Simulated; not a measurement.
A crystal relaxed with r2SCAN in a PAW code has space group R3m:H (No. 160) and a = 3.694 Å, c = 18.573 Å.

```json
{"atom": "B", "site": "3a", "x": "0.0000", "y": "0.0000", "z": "0.0021"}
{"atom": "Al", "site": "3a", "x": "0.3333", "y": "0.6667", "z": "0.1674"}
{"atom": "Xx", "site": "3a", "x": "0.3333", "y": "0.6667", "z": "0.3000"}
{"atom": "Xx", "site": "3a", "x": "0.0000", "y": "0.0000", "z": "0.1138"}
```

The r2SCAN gap is indirect, 0.83 eV (Γ to k = (0.133, -0.445, -0.445)), below the direct gap of 0.87 eV at Γ. The lowest empty level at Γ lies only 39 meV higher, so the place of the conduction bottom isn't settled. HSE06 gives an indirect gap of 1.19 eV, from Γ to k = (0.133, -0.445, -0.445); the least direct gap is 1.35 eV at Γ. PBE0 gives an indirect gap of 1.85 eV, from Γ to k = (0.133, -0.445, -0.445); the least direct gap is 2.00 eV at Γ. Meshes: r2SCAN 8×8×8, HSE06 6×6×6, PBE0 6×6×6.

Q: Which element is Xx?
A. Bi
B. As
C. P
D. Sb

A: B. Xx is As: AlBAs2 as one 4-atom ordering (R3m) on the zincblende lattice. B has 4 As at 2.07–2.23 Å; Al has 4 As at 2.35–2.46 Å; As has 3 B at 2.23 Å and 1 Al at 2.46 Å; As has 1 B at 2.07 Å and 3 Al at 2.35 Å.

No spin polarisation and no zero-point or thermal motion; the cell was built from a prototype and may be hypothetical.

The runs are scalar-relativistic, without spin-orbit coupling.

Where an edge lies off the special points, it is a point of the mesh or the k point where a search put PBE's edge or least direct gap, reused for the other functionals, whose own edges may lie a little apart.

Coordinates of k points refer to the reciprocal vectors of the primitive cell of the runs.

Wall times with 4 atoms in the input: PBE band structure, 11 s; r2SCAN single point, 19 s; PBE relaxation, 59 s; r2SCAN relaxation, 69 s; HSE06 single point, 5.5 min; PBE0 single point, 6.2 min. They ran on 2 threads of Arm Neoverse V1. Launch command: `dft run input.yaml --threads 2 --pin off --max-ram 2211MiB --backend cpu --events-out ev --progress --plain --runs-dir out`. Each time covers all that its run computed. The hosts were shared, and the program was a development build.
